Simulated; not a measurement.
A crystal relaxed with r2SCAN in a plane-wave code has space group Pmm2 (No. 25) and a = 4.241 Å, b = 8.498 Å, c = 5.983 Å.

| atom | site | x | y | z |
| --- | --- | --- | --- | --- |
| P | 1a | 0.0000 | 0.0000 | 0.9995 |
| Al | 1c | 0.5000 | 0.0000 | 0.7877 |
| Xx | 2h | 0.5000 | 0.7620 | 0.5005 |
| Al | 2g | 0.0000 | 0.7713 | 0.2360 |
| Xx | 1b | 0.0000 | 0.5000 | 0.0020 |
| Al | 1d | 0.5000 | 0.5000 | 0.7378 |

The r2SCAN gap is indirect, 0.96 eV (Y to Γ), below the direct gap of 1.01 eV at Γ. With HSE06 the valence top lies at Y and the conduction bottom at Γ, 1.24 eV higher; the smallest vertical gap, at Γ, is 1.29 eV. PBE gives an indirect gap of 0.66 eV, from Y to Γ; the least direct gap is 0.71 eV at Γ. Meshes: r2SCAN 6×4×4, HSE06 4×2×4, PBE 6×4×4.

**Question.** Which element is Xx?
A. Sb
B. Nb
C. N
D. Ta

**Answer.** A. Xx is Sb: Al₄Sb₃P as one 8-atom ordering (Pmm2) on the zincblende lattice. P has 4 Al at 2.40–2.47 Å; Al has 2 P at 2.47 Å and 2 Sb at 2.65 Å; Sb has 4 Al at 2.64–2.65 Å; Al has 1 P at 2.40 Å and 3 Sb at 2.65–2.70 Å; Sb has 4 Al at 2.65–2.70 Å; Al has 4 Sb at 2.64–2.65 Å.

No spin polarisation and no zero-point or thermal motion; the cell was built from a prototype and may be hypothetical.

Spin-orbit coupling is left out, which matters wherever the heavy atoms make up the band edges.

The meshes of the hybrids are coarse, so their gaps aren't converged to the digits shown.

Time and hardware: 6 timed runs behind this (inputs of 8 atoms) took 18 s to 2.5 min of wall time each (median 67 s), on 4 threads of Arm Neoverse V2. Among them: r2SCAN single point, 18 s; PBE band structure, 18 s; PBE relaxation, 53 s; r2SCAN relaxation, 81 s; HSE06 single point, 2.5 min. The times give a sense of scale, and aren't a controlled comparison. The hosts were shared with other jobs. The program was a development build.
